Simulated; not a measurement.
## Na started on a Cd site in wurtzite CdSe, 96 atoms, charge −1

All numbers come from an electronic-structure code (PAW, plane waves, no spin–orbit coupling) at the single k point (¼, ¼, ¼) without its symmetry partners. The atoms were relaxed with PBEsol in a fixed cell; other functionals are single points on those atoms unless said otherwise. The valence top and gap of the host come from its small cell on a dense mesh, with the band extrema sought between the mesh points, lined up by the mean potential, PBEsol gap 0.54 eV, HSE06 gap 1.61 eV. The charge correction uses an assumed dielectric constant of 9.5.

Cell: a = 12.907 Å, b = 14.903 Å, c = 14.042 Å, α = 90.00°, β = 90.00°, γ = 90.00°.

Nearest atoms after relaxation, from the placed atom (for vacancies from the middle of the vacant sites): Se at 2.74 Å, Se at 2.74 Å, Se at 2.74 Å, Se at 2.74 Å.

Chemical potentials μ are those of reference phases of the elements at zero temperature by the same functional (the usual solids, diamond for C, grey Sn, and the molecules H2, N2, O2, F2, Cl2, Br2 and S8).

```csv
functional,E(defect) − E(host) − Σ nμ + q·E_VBM (eV),monopole (eV),alignment (eV),formation energy at E_F = VBM (eV),moment (μB),"wall time, shared host"
PBEsol,0.38,0.15,0.08,0.61,0 (no spin),18 s on NVIDIA GB300 (relaxation)
HSE06,0.99,0.15,0.09,1.23,0 (no spin),4.6 min on NVIDIA GB300
```

HSE06 one-electron levels near the gap (the ten most localised at most), from the host's valence top, not corrected for the charge's images:

| level (eV) | spin | filling | atoms sharing it | element of the atom with most weight |
| --- | --- | --- | --- | --- |
| -0.16 | both | 2.00 | 50.9 | spread |
| -0.08 | both | 2.00 | 49.3 | spread |

All elements are taken at their own reference at once; growth conditions shift these energies, within the limits that competing phases set.

One k point and a cell of this size can leave errors of several tenths of an eV in such numbers.
